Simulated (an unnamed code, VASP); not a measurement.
# InF in two plane-wave programs

One calculation is typed for both programs; each brings its own data sets. How far apart do they land? The cell is generated by rule, not measured, and may not be a known phase. The cell is taken from a series of runs on this material, whose earlier steps may have relaxed, scaled, displaced or heated it; both programs get it as it stands.

Program: the unnamed code. Level of theory: plane waves, with VASP 6.6.1 beside it; PBEsol. Results are calculated unless marked as measured.

The structure was built from a prototype and need not be the compound's stable phase.

## Step 1: Set-up

Symmetry: Pmma, No. 51, orthorhombic system. The conventional cell has a = 9.253 Å, b = 3.271 Å, c = 4.626 Å, α = 90.00°, β = 90.00°, γ = 90.00°. Nearest to In lie 8 F at 2.83 Å. Nearest to In lie 8 F at 2.80 to 2.87 Å. Nearest to F lie 8 In at 2.83 Å. F has 8 In at 2.80 to 2.87 Å nearest. Farther neighbours and most contacts between anions are not listed.

Structure file:

```
In F
1.0
     3.27126    0.00000    0.00000
     0.00000    3.27126   -3.27126
     0.00000    6.54252    6.54252
In F
4 4
Direct
  0.00000 0.50000 0.25000
  0.00000 0.00068 0.50000
  0.00000 0.50000 0.75000
  0.00000 0.99932 0.00000
  0.50000 0.00000 0.25000
  0.50000 0.49135 0.50000
  0.50000 0.00000 0.75000
  0.50000 0.50865 0.00000
```

## Step 2: VASP: single point, PBEsol, pair 1

A single point takes one fixed geometry, so differences don't come from the geometry; what else differs is listed under the comparison.

Lines of VASP's logs that name or quote its potential files are left out.

Input file INCAR:

```
SYSTEM = InF
PREC = Accurate
ENCUT = 600
EDIFF = 1E-06
NELM = 120
ISMEAR = 1
SIGMA = 0.2
LREAL = .FALSE.
ALGO = Normal
GGA = PS
NBANDS = 49
LORBIT = 11
LWAVE = .FALSE.
LCHARG = .FALSE.
ISIF = 2
LASPH = .TRUE.
GGA_COMPAT = .FALSE.
KPAR = 2
```

Input file POSCAR:

```
InF
1.0
    3.2712617150      0.0000000000      0.0000000000
    0.0000000000      3.2712617150     -3.2712617150
    0.0000000000      6.5425234300      6.5425234300
In F
4 4
Direct
    0.0000000000      0.5000000000      0.2500000000
    0.0000000000      0.0006845610      0.5000000000
    0.0000000000      0.5000000000      0.7500000000
    0.0000000000      0.9993154390      0.0000000000
    0.5000000000      0.0000000000      0.2500000000
    0.5000000000      0.4913537119      0.5000000000
    0.5000000000      0.0000000000      0.7500000000
    0.5000000000      0.5086462881      0.0000000000
```

Input file KPOINTS:

```
Automatic mesh
0
Gamma
12 8 4
0 0 0
```

The projector-augmented-wave data sets are In_d and F (PBE family, release 64).

Run with:

```sh
$ mpirun -np 2 vasp_std
```

Numbers of over 12 decimals in the logs are rounded to 6 here.

Log:

```text
[banner, memory and clock lines left out]
running    2 mpi-ranks, on    1 nodes
 distrk:  each k-point on    1 cores,    2 groups
 distr:  one band on    1 cores,    1 groups

 POSCAR found type information on POSCAR InF
 POSCAR found :  2 types and       8 ions
|                                                                             |
|               ----> ADVICE to this user running VASP <----                  |
|                                                                             |
|     You enforced a specific xc type in the INCAR file but a different       |
|     [... a line on the potential file left out ...]
|     I HOPE YOU KNOW WHAT YOU ARE DOING!                                     |
|                                                                             |

 LDA part: xc-table for (Slater+PW92), standard interpolation
 POSCAR, INCAR and KPOINTS ok, starting setup
 FFT: planning ... GRIDC
 FFT: planning ... GRID_SOFT
 FFT: planning ... GRID
 WAVECAR not read
 entering main loop
       N       E                     dE             d eps       ncg     rms          rms(c)
DAV:   1     0.113980926598E+04    0.11398E+04   -0.40709E+04 10394   0.245E+03
DAV:   2     0.194733054490E+03   -0.94508E+03   -0.90172E+03 10594   0.645E+02
DAV:   3    -0.181846460277E+02   -0.21292E+03   -0.20055E+03 12387   0.272E+02
DAV:   4    -0.344362639469E+02   -0.16252E+02   -0.16042E+02 12226   0.799E+01
DAV:   5    -0.349781522982E+02   -0.54189E+00   -0.54110E+00 13691   0.139E+01    0.108E+01
DAV:   6    -0.313508279911E+02    0.36273E+01   -0.14056E+01 13280   0.243E+01    0.806E+00
DAV:   7    -0.312691910749E+02    0.81637E-01   -0.14289E+00 11116   0.539E+00    0.256E+00
DAV:   8    -0.312031359916E+02    0.66055E-01   -0.15335E-01 14780   0.186E+00    0.149E+00
DAV:   9    -0.311651027751E+02    0.38033E-01   -0.44959E-02 13481   0.162E+00    0.417E-01
DAV:  10    -0.311635716581E+02    0.15311E-02   -0.13210E-02 12165   0.664E-01    0.111E-01
DAV:  11    -0.311638209711E+02   -0.24931E-03   -0.16011E-03 13315   0.204E-01    0.820E-02
DAV:  12    -0.311638251241E+02   -0.41531E-05   -0.32029E-04 14037   0.916E-02    0.180E-02
DAV:  13    -0.311638255531E+02   -0.42894E-06   -0.24868E-05 11387   0.284E-02    0.182E-02
DAV:  14    -0.311638239030E+02    0.16501E-05   -0.39308E-06  9271   0.140E-02    0.562E-03
DAV:  15    -0.311638240912E+02   -0.18822E-06   -0.53030E-07  6041   0.710E-03
   1 F= -.31163824E+02 E0= -.31163803E+02  d E =-.643137E-04
```

OUTCAR, selected parts (step 2):

```text
ion  position               nearest neighbor table
   1  0.000  0.500  0.250-   5 2.83   5 2.83   5 2.83   5 2.83   8 2.83   6 2.83   8 2.83   6 2.83
                             2 3.27   4 3.27   4 3.27   2 3.27
   2  0.000  0.001  0.500-   6 2.80   6 2.80   7 2.83   5 2.83   5 2.83   7 2.83   6 2.87   6 2.87
                             1 3.27   3 3.27   3 3.27   1 3.27
   3  0.000  0.500  0.750-   7 2.83   7 2.83   7 2.83   7 2.83   6 2.83   8 2.83   8 2.83   6 2.83
                             2 3.27   4 3.27   4 3.27   2 3.27
   4  0.000  0.999  0.000-   8 2.80   8 2.80   5 2.83   5 2.83   7 2.83   7 2.83   8 2.87   8 2.87
                             3 3.27   1 3.27   1 3.27   3 3.27
   5  0.500  0.000  0.250-   1 2.83   1 2.83   1 2.83   1 2.83   4 2.83   2 2.83   4 2.83   2 2.83

  LATTYP: Found a simple orthorhombic cell.
 ALAT       =     3.2712617150
 B/A-ratio  =     1.4142135624
 C/A-ratio  =     2.8284271247

 Subroutine GETGRP returns: Found  8 space group operations
 (whereof  4 operations were pure point group operations)

The static configuration has the point symmetry C_2v.
 The point group associated with its full space group is D_2h.

 Found    105 irreducible k-points:

   k-points           NKPTS =    105   k-points in BZ     NKDIM =    105   number of bands    NBANDS=     49

   dimension x,y,z NGX =    28 NGY =   40 NGZ =   80
   dimension x,y,z NGXF=    56 NGYF=   80 NGZF=  160

   ENCUT  =  600.0 eV  44.10 Ry    6.64 a.u.   6.53  9.24 18.48*2*pi/ulx,y,z

   NELECT =      80.0000    total number of electrons

 k-points in reciprocal lattice and weights: Automatic mesh
   0.00000000  0.00000000  0.00000000       0.003
   0.08333333  0.00000000  0.00000000       0.005
   0.16666667  0.00000000  0.00000000       0.005
   0.25000000  0.00000000  0.00000000       0.005
   0.33333333  0.00000000  0.00000000       0.005
   0.41666667  0.00000000  0.00000000       0.005
   0.50000000  0.00000000  0.00000000       0.003
   0.00000000  0.12500000  0.00000000       0.005
   0.08333333  0.12500000  0.00000000       0.010
[...]
0.41666667  0.50000000  0.50000000       0.005
   0.50000000  0.50000000  0.50000000       0.003

 average (electrostatic) potential at core
       1 -95.2276       2 -95.2260       3 -95.2276       4 -95.2260       5 -73.5300
       6 -73.5339       7 -73.5300       8 -73.5339

 E-fermi :   5.3957

 k-point     1 :       0.0000    0.0000    0.0000
  band No.  band energies     occupation
    ...
     36       1.6301      2.00000
     37       1.7194      2.00000
     38       3.2571      2.00000
     39       3.2610      2.00000
     40       3.3125      2.00000
     41       8.2564     -0.00000
     42       8.2574     -0.00000
     43       9.3621     -0.00000
     44       9.3649     -0.00000
     45       9.6572      0.00000
    ...

 k-point     2 :       0.0833    0.0000    0.0000
  band No.  band energies     occupation
    ...
     36       1.5317      2.00000
     37       1.6676      2.00000
     38       3.3201      2.00000
     39       3.3238      2.00000
     40       3.4039      2.00000
     41       8.2093     -0.00000
     42       8.2096     -0.00000
     43       9.4759      0.00000
     44       9.4780      0.00000
     45       9.6574      0.00000
    ...

 k-point     3 :       0.1667    0.0000    0.0000
  band No.  band energies     occupation
    ...
     36       1.5297      2.00000
     37       1.8197      2.00000
     38       3.4687      2.00000
     39       3.4720      2.00000
     40       3.6818      2.00000
     41       8.0713     -0.00000
     42       8.0721     -0.00000
     43       9.6558      0.00000
     44       9.6560      0.00000
     45       9.7535      0.00000
    ...

  Total       -0.1653999     -0.1411650     -0.1411650     -0.0000000      0.0011011     -0.0000000
  in kB       -1.8925176     -1.6152205     -1.6152205     -0.0000000      0.0125993     -0.0000000
  external PRESSURE =      -1.7076529 kB  Pullay stress =       0.0000000 kB

  energy-cutoff  :      600.00
  volume of cell :      140.03
      direct lattice vectors                 reciprocal lattice vectors
     3.271261715  0.000000000  0.000000000     0.305692447  0.000000000  0.000000000
     0.000000000  3.271261715 -3.271261715     0.000000000  0.152846224 -0.152846224
     0.000000000  6.542523430  6.542523430     0.000000000  0.076423112  0.076423112

 POSITION                                       TOTAL-FORCE (eV/Angst)
 -----------------------------------------------------------------------------------
      0.00000      3.27126      0.00000        -0.000000     -0.000000     -0.000000
      0.00000      3.27350      3.26902        -0.000000      0.009525     -0.009525
      0.00000      6.54252      3.27126        -0.000000     -0.000000     -0.000000
      0.00000      3.26902     -3.26902        -0.000000     -0.009525      0.009525
      1.63563      1.63563      1.63563         0.000000     -0.000000     -0.000000
      1.63563      4.87861      1.66392        -0.000000     -0.021806      0.021806
      1.63563      4.90689      4.90689         0.000000     -0.000000      0.000000
      1.63563      1.66392     -1.66392        -0.000000      0.021806     -0.021806
 -----------------------------------------------------------------------------------
    total drift:                                0.000000     -0.000000     -0.000000

  FREE ENERGIE OF THE ION-ELECTRON SYSTEM (eV)
  ---------------------------------------------------
  free  energy   TOTEN  =       -31.1638240912 eV

  energy  without entropy=      -31.1637597775  energy(sigma->0) =      -31.16380265

 total charge
# of ion       s       p       d       tot
------------------------------------------
    1        1.152   0.202   9.861  11.215
    2        1.152   0.202   9.861  11.215
    3        1.152   0.202   9.861  11.215
    4        1.152   0.202   9.861  11.215
    5        1.740   4.268   0.000   6.008
    6        1.740   4.268   0.000   6.008
    7        1.740   4.268   0.000   6.008
    8        1.740   4.268   0.000   6.008
--------------------------------------------------
tot         11.568  17.880  39.443  68.891

[... 3 further parts left out ...]
```

The run ends at a pressure of -0.17 GPa, with forces up to 0.031 eV/Å.

## Step 3: unnamed code: single point, PBEsol, pair 1

The unnamed code runs on its default PAW (the set named soft_2) files.

The same cell, functional, mesh and smearing now go to the unnamed code, which takes its cutoff from its data sets.

Input file input.yaml:

```yaml
crystal:
  lattice:
    - [3.271261715, 0.0, 0.0]
    - [0.0, 3.271261715, -3.271261715]
    - [0.0, 6.54252343, 6.54252343]
  atoms:
    - { symbol: In, position: [0.0, 0.5, 0.25] }
    - { symbol: In, position: [0.0, 0.000684561, 0.5] }
    - { symbol: In, position: [0.0, 0.5, 0.75] }
    - { symbol: In, position: [0.0, -0.000684561, 0.0] }
    - { symbol: F, position: [0.5, 0.0, 0.25] }
    - { symbol: F, position: [0.5, 0.4913537119, 0.5] }
    - { symbol: F, position: [0.5, 0.0, 0.75] }
    - { symbol: F, position: [0.5, 0.5086462881, 0.0] }
kpoints:
  mp_grid: { grid: [12, 8, 4] }
hamiltonian:
  xc: pbesol
scf:
  occupations: { method: methfessel_paxton, width: 0.2 }
output:
  forces: true
  stress: true
  eigenvalues: true
```

Run with:

```sh
$ dft run input.yaml --threads 4 --pin off --max-ram 7168MiB --backend cpu --events-out ev --progress --plain --runs-dir out
```

Log:

```text
Engine: dft, aarch64-unknown-linux-gnu
Pseudopotentials: kind: paw
Pseudopotential: In, paw, valence charge 13, recommended cutoff 420 eV (normal), In.paw
Pseudopotential: F, paw, valence charge 7, recommended cutoff 420 eV (normal), F.paw
Functional definition: PBEsol
  exchange = pbesol_x
  correlation = pbesol_c
Crystal: 8 atoms, lattice volume = 140.025 Å³
Basis set: ecut = 420 eV, 2747 PW (Γ), exchange–correlation on 48×64×128 points (8 copies of the dense FFT grid, shifted against one another)
Bands: 48, of which v1, the nominal top of the filled ones, is band 40 counted from 1 (39 counted from 0)
Symmetry: 8 space group operations
Space group: Pmma (ITA 51), of the structure as read, at distance tolerance 5.2e-5 Å
k-points: 105 of 384
Non-local potential: In, projectors of the file, l = 0: 2, l = 1: 2, l = 2: 2, l = 3: 2
Non-local potential: F, projectors of the file, l = 0: 2, l = 1: 2, l = 2: 1
PAW form: soft (Blöchl's): semilocal exchange-correlation on the pseudo side does not see the compensation charge
PAW frozen core: In, regenerated for the run's functional, and the local potential with it (the file was generated under x = pbe(κ = 0.804, μ = 0.219515), c = pbe(β = 0.066725))
PAW frozen core: F, regenerated for the run's functional, and the local potential with it (the file was generated under x = pbe(κ = 0.804, μ = 0.219515), c = pbe(β = 0.066725))
PAW one-centre angular grid: In, 590 points (default); XC on 64 Gauss nodes
PAW one-centre angular grid: F, 110 points (default); XC on 64 Gauss nodes
Initial density: superposition of atomic densities (neutral atoms: chi_scale 0, normalization atom), corrected by the library's trained network
Initial wavefunctions: pseudopotential atomic-orbital guess
Functional: x = pbesol(κ = 0.804, μ = 0.123457), c = pbesol(β = 0.046)
SCF iter   1: F=—  HF=-25303.597278 eV  |F-HF|=—  |Δ(HF+E_count)|=         —  Δρ=1.45e-2  dr2=2.03e-1  ethr=1.77e-3  ⟨swp⟩=5.5  Hψ=17218  notcnv=0
preconditioner: auto → Resta (q_TF=auto, 2.485 Å⁻¹)  ε∞=4.8  [insulator: Δε(μ)=0.234 eV  Ē_g=14.414 eV  σ=0.200 eV  W_gap=0.68  n_scr=42 (ndim 8)  ℏωp=28.1 eV  f_vac=0.000  D(μ)=0.31/eV (n_scr^D=0)  ε∞_Penn≈4.8]
SCF iter   2: F=—  HF=-25303.551972 eV  |F-HF|=—  |Δ(HF+E_count)|=   4.53e-2  S|Δr|=    0.00e0  Δρ=3.70e-3  dr2=1.80e-2  ethr=2.53e-4  ⟨swp⟩=2.0  Hψ=6623  notcnv=0
SCF iter   3: F=—  HF=-25303.548379 eV  |F-HF|=—  |Δ(HF+E_count)|=   3.59e-3  S|Δr|=    0.00e0  Δρ=7.53e-4  dr2=5.84e-4  ethr=2.25e-5  ⟨swp⟩=2.0  Hψ=6205  notcnv=0
automatic band count: iteration 3 solves 47 bands in place of 48: the levels show a gap, and the empty bands left out lie too high to hold charge; the band table lists the bands solved (type scf.n_extra_bands for more)
SCF iter   4: F=—  HF=-25303.548339 eV  |F-HF|=—  |Δ(HF+E_count)|=   4.01e-5  S|Δr|=    0.00e0  Δρ=7.30e-5  dr2=5.14e-6  ethr=7.30e-7  ⟨swp⟩=2.1  Hψ=6537  notcnv=0
SCF iter   5: F=—  HF=-25303.548252 eV  |F-HF|=—  |Δ(HF+E_count)|=   8.70e-5  S|Δr|=    0.00e0  Δρ=2.67e-5  dr2=5.66e-7  ethr=6.42e-9  ⟨swp⟩=2.4  Hψ=8825  notcnv=0
SCF iter   6: F=-25303.548253 eV  HF=-25303.548253 eV  |F-HF|=3.09e-9  |Δ(HF+E_count)|=   6.46e-7  S|Δr|=    0.00e0  Δρ=4.54e-6  dr2=1.57e-8  ethr=1.25e-10  ⟨swp⟩=8.3  Hψ=21175  notcnv=0
SCF 1 converged in 6 iterations: F = -25303.548253 eV  dr2 = 1.57e-8
  greatest PAW one-centre occupation: 0.985 electrons in one spin orbital (limit 2), on the In atom at site 0 (counted from 0), in its partial waves of l = 2
SCF converged after 6 iterations
Stability not checked: this state was not tested for a lower state beside it, because cold or Methfessel-Paxton smearing, or corrected tetrahedra, fill the levels in a way that the test cannot read (fill_not_monotonic; see scf.lower_state_search)
Free energy (F): -25303.548253 eV
Harris-Foulkes:  -25303.548253 eV  (|F-HF|=3.09e-9)
Internal energy: -25303.548200 eV  (E = F + TS)
E sigma→0 (E₀):  -25303.548240 eV
Entropy (-TS):   -0.000053 eV (-0.007 meV/atom)
Fermi energy:    8.173653 eV
Step filling:    the computed levels leave a gap of 0.0254 eV = 0.1 smearing widths at the electron count; against every level under it full and every level over it empty, smearing changes F+E_penalty+E_count by -0.678 meV and its σ→0 estimate by -0.665 meV
--- Per-component energies (eV) ---
  E_band       = -215.898391
  E_kinetic    = 1778.478511
  E_local      = -6202.610469  (includes V_loc(G=0)·N_el)
  E_nonlocal   = 1764.324316
  E_hartree    = 2344.237911
  E_xc         = -1172.184189
  E_vxc        = -807.938219  (∫ρ·V_xc dr)
  E_paw        = -17087.038528  (= ΣΔE_a)
  E_vpaw       = -1436.636076  (= ΣTr[D̂ρ^β])
  E_aug_tail   = 0.008110  (compensation charges beyond the density's cutoff)
  E_ewald      = -6729.877243
  E_core_change = 1.113381  (= ΣΔE_core)
  E_smearing   = -0.000053  (= −TS)
  E_closure    = -0.000000  (closes the sum)
  Σ components = -25303.548253   (vs F -25303.548253, Δ=0.00e0)
--- Forces (eV/Å), atoms counted from 1 ---
  atom   1  In    -0.00000000     0.00000000     0.00000000
  atom   2  In     0.00000000     0.01058031    -0.01058031
  atom   3  In    -0.00000000     0.00000000     0.00000000
  atom   4  In     0.00000000    -0.01058031     0.01058031
  atom   5  F      0.00000000    -0.00000000     0.00000000
  atom   6  F      0.00000000    -0.02253694     0.02253694
  atom   7  F      0.00000000     0.00000000     0.00000000
  atom   8  F      0.00000000     0.02253694    -0.02253694
  max |Σ_I F_I| component: 3.47e-18 eV/Å
--- Stress (GPa, compression-positive) ---
        0.007308      -0.000000       0.000000
       -0.000000       0.035261       0.001173
        0.000000       0.001173       0.035261
  P = ⅓ Tr σ = 0.0259 GPa (0.259 kbar)
--- Band table (eV; the first three rows and the last of 105) ---
  k-point 0: bands = [... 36 lower, 4.4910, 6.0303, 6.0342, 6.0892, 11.0313, 11.0322, 12.1399, 12.1427, ... 3 higher]
  k-point 1: bands = [... 36 lower, 4.4891, 5.4309, 6.2552, 6.4573, 10.9288, 11.1130, 11.2534, 11.8103, ... 3 higher]
  k-point 2: bands = [... 36 lower, 4.8268, 4.8268, 6.5104, 6.5104, 10.8645, 10.8645, 11.3753, 11.3753, ... 3 higher]
  k-point 104: bands = [... 36 lower, 6.4933, 6.4933, 6.5853, 6.5853, 10.4894, 10.4894, 10.4988, 10.4988, ... 3 higher]
```

Elapsed: 7 s, on 4 threads of Arm Neoverse V2, shared host; peak memory 0.78 GiB.

The run ends at a pressure of 0.03 GPa, with forces up to 0.032 eV/Å.

## Step 4: Differences

Known differences besides the potentials themselves: the cutoff is 420 eV in the unnamed code and 600 eV in VASP; the unnamed code makes its cores anew for this functional, VASP keeps those of its PBE data sets. Total energies have different zeros and are not compared.

The two programs side by side:

| quantity | unnamed code | VASP | difference |
| --- | --- | --- | --- |
| pressure (GPa) | 0.03 | -0.17 | +0.20 |

## Step 5: unnamed code: single point, PBEsol, pair 2

A single point takes one fixed geometry, so differences don't come from the geometry; what else differs is listed under the comparison.

The cell is taken from a series of runs on this material, whose earlier steps may have relaxed, scaled, displaced or heated it; both programs get it as it stands.

input.yaml, the sections that differ from step 3:

```yaml
crystal:
  lattice:
    - [3.271261715, 0.0, 0.0]
    - [0.0, 3.271261715, -3.271261715]
    - [0.0, 6.54252343, 6.54252343]
  atoms:
    - { symbol: In, position: [0.0, 0.5, 0.25] }
    - { symbol: In, position: [0.0, 0.0077013112, 0.5] }
    - { symbol: In, position: [0.0, 0.5, 0.75] }
    - { symbol: In, position: [0.0, -0.0077013112, 0.0] }
    - { symbol: F, position: [0.5, 0.0, 0.25] }
    - { symbol: F, position: [0.5, 0.4027292588, 0.5] }
    - { symbol: F, position: [0.5, 0.0, 0.75] }
    - { symbol: F, position: [0.5, 0.5972707412, 0.0] }
# kpoints, hamiltonian, scf, output: as in step 3
```

Log:

```text
[...]
Crystal: 8 atoms, lattice volume = 140.025 Å³
Basis set: ecut = 420 eV, 2747 PW (Γ), exchange–correlation on 48×64×128 points (8 copies of the dense FFT grid, shifted against one another)
Bands: 48, of which v1, the nominal top of the filled ones, is band 40 counted from 1 (39 counted from 0)
Symmetry: 8 space group operations
[...]
k-points: 105 of 384
[...]
k-point 0: bands = [... 36 lower, 4.4756, 5.6854, 6.1521, 6.5364, 10.8525, 10.9162, 12.1311, 12.3786, ... 4 higher]
  k-point 1: bands = [... 36 lower, 4.4743, 5.3116, 6.4277, 6.5919, 10.8802, 10.9080, 11.5004, 11.8437, ... 4 higher]
  k-point 2: bands = [... 36 lower, 4.8105, 4.8105, 6.6227, 6.6227, 10.8954, 10.8954, 11.3958, 11.3958, ... 4 higher]
  k-point 104: bands = [... 36 lower, 6.1036, 6.1036, 7.1622, 7.1622, 10.3279, 10.3279, 10.9235, 10.9235, ... 4 higher]
[key lines of the parts left out:]
SCF converged after 9 iterations
Free energy (F): -25303.633737 eV
Fermi energy:    8.328353 eV
P = ⅓ Tr σ = 0.9684 GPa (9.684 kbar)
```

It took 8.9 s on 4 threads of Arm Neoverse V2, shared host; peak memory 0.77 GiB.

The run ends at a pressure of 0.97 GPa, with forces up to 0.19 eV/Å.

[end of part 1 of 2]

[Lines on the potential files, build, host, timing and source positions are cut from VASP's logs without a mark.]

[Logs are printed without paths, hosts, clocks, repeated set-up lines and the standing remarks that a program may print on its own settings, such as how far it seeks lower states.]

[Hosts, paths, dates, database ids (printed as entryN), source tags and the programs' standing remarks are cut or masked in the printed files.]

[VASP runs that did not converge can be left out without a line of their own.]
